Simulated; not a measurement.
Input

```yaml
crystal:
  lattice:
    - [2.1728641133, 0.0, 0.0]
    - [0.0, 2.1728641133, 0.0]
    - [0.0, 0.0, 2.1728641133]
  atoms:
    - { symbol: Be, position: [0.0, 0.0, 0.0] }
hamiltonian:
  xc: pbe
  pseudopotentials:
    kind: paw
    paw:
      Be: "pseudopotentials/Be.paw"
basis:
  ecutwfc: 420
  fft_grid_basis: typed
kpoints:
  mp_grid: { grid: [24, 24, 24], shift: [0, 0, 0] }
magnetization:
  spin_polarized: false
scf:
  occupations: { method: fermi_dirac, width: 0.1 }
```

and its output:

```
Engine: dft, x86_64-unknown-linux-gnu
Pseudopotentials: kind: paw
Pseudopotential: Be, paw, valence charge 2, recommended cutoff 420 eV (normal) 
Functional definition: PBE
  parameter kappa = 0.804
  parameter beta = 0.06672455060314922
  exchange = pbe_x(kappa = kappa, mu = beta*pi^2/3)
  correlation = pbe_c(beta = beta)
Crystal: 1 atoms, lattice volume = 10.259 Å³
Basis set: ecut = 420 eV, 203 PW (Γ)
Bands: 5, of which v1, the nominal top of the filled ones, is band 1 counted from 1 (0 counted from 0)
Symmetry: 48 space group operations
Space group: Pm-3m (ITA 221), of the structure as read, at distance tolerance 2.2e-5 Å
k-points: 455 of 13824
Non-local potential: Be, projectors of the file, l = 0: 2, l = 1: 2, l = 2: 1
PAW form: soft (Blöchl's): semilocal exchange-correlation on the pseudo side does not see the compensation charge
PAW one-centre angular grid: Be, 110 points (default); XC on 64 Gauss nodes
Initial density: superposition of atomic densities (neutral atoms: chi_scale 0, normalization atom), corrected by the library's trained network
Initial wavefunctions: pseudopotential atomic-orbital guess
Functional: x = pbe(κ = 0.804, μ = 0.2195149727645171), c = pbe(β = 0.06672455060314922)
SCF iter   1: F=—  HF=-91.765118 eV  |F-HF|=—  |Δ(HF+E_count)|=         —  Δρ=8.43e-4  dr2=3.83e-5  ethr=1.77e-3  ⟨swp⟩=4.9  Hψ=21848  notcnv=0
SCF iter   2: F=—  HF=-91.765178 eV  |F-HF|=—  |Δ(HF+E_count)|=   6.01e-5  Δρ=4.16e-4  dr2=8.85e-6  ethr=1.91e-6  ⟨swp⟩=1.8  Hψ=6277  notcnv=0
iter 3 did not close the SCF: its close was put off for the readings that it lacked (scf_convergence_deferred on its scf_iter line)
SCF iter   3: F=-91.765191 eV  HF=-91.765191 eV  |F-HF|=1.73e-8  |Δ(HF+E_count)|=   1.28e-5  Δρ=1.80e-5  dr2=1.24e-8  ethr=4.42e-7  ⟨swp⟩=1.8  Hψ=3319  notcnv=0
iter 4 did not close the SCF: its close was put off for the readings that it lacked (scf_convergence_deferred on its scf_iter line)
SCF iter   4: F=-91.765191 eV  HF=-91.765191 eV  |F-HF|=4.02e-11  |Δ(HF+E_count)|=   1.74e-8  Δρ=8.89e-7  dr2=5.57e-11  ethr=6.20e-10  ⟨swp⟩=1.9  Hψ=3373  notcnv=0
iter 5 did not close the SCF: its close was put off for the readings that it lacked (scf_convergence_deferred on its scf_iter line)
SCF iter   5: F=-91.765191 eV  HF=-91.765191 eV  |F-HF|=2.84e-14  |Δ(HF+E_count)|=  4.45e-11  Δρ=3.25e-8  dr2=5.35e-14  ethr=2.78e-12  ⟨swp⟩=1.8  Hψ=3357  notcnv=0
SCF iter   6: F=-91.765191 eV  HF=-91.765191 eV  |F-HF|=2.84e-14  |Δ(HF+E_count)|=    0.00e0  Δρ=1.92e-9  dr2=2.62e-16  ethr=1.00e-12  ⟨swp⟩=1.0  Hψ=6092  notcnv=0
SCF 1 converged in 6 iterations: F = -91.765191 eV  dr2 = 2.62e-16
SCF converged after 6 iterations
Free energy (F): -91.765191 eV
Harris-Foulkes:  -91.765191 eV  (|F-HF|=2.84e-14)
Internal energy: -91.752849 eV  (E = F + TS)
E sigma→0 (E₀):  -91.759020 eV
Entropy (-TS):   -0.012342 eV (-12.342 meV/atom)
Fermi energy:    5.626273 eV
--- Per-component energies (eV) ---
  E_band       = 3.370916
  E_kinetic    = 18.125192
  E_local      = 0.719231  (includes V_loc(G=0)·N_el)
  E_nonlocal   = 5.169678
  E_hartree    = 0.068253
  E_xc         = -18.625788
  E_vxc        = -19.307038  (∫ρ·V_xc dr)
  E_paw        = -59.603677  (= ΣΔE_a)
  E_vpaw       = -1.472653  (= ΣTr[D̂ρ^β])
  E_aug_tail   = -0.000001  (compensation charges beyond the density's cutoff)
  E_ewald      = -37.605737
  E_smearing   = -0.012342  (= −TS)
  E_closure    = 0.000000  (closes the sum)
  Σ components = -91.765191   (vs F -91.765191, Δ=0.00e0)
```

Command:

```sh
dft run input.yaml --threads 1 --pin off --max-ram 3584MiB --backend cpu --events-out ev --progress --plain --runs-dir out
```

On 1 thread of Intel(R) Xeon(R) Platinum 8259CL CPU @ 2.50GHz (Skylake/Cascade Lake) (shared host) this took about 3 s of wall time and 2.8 s of CPU time.
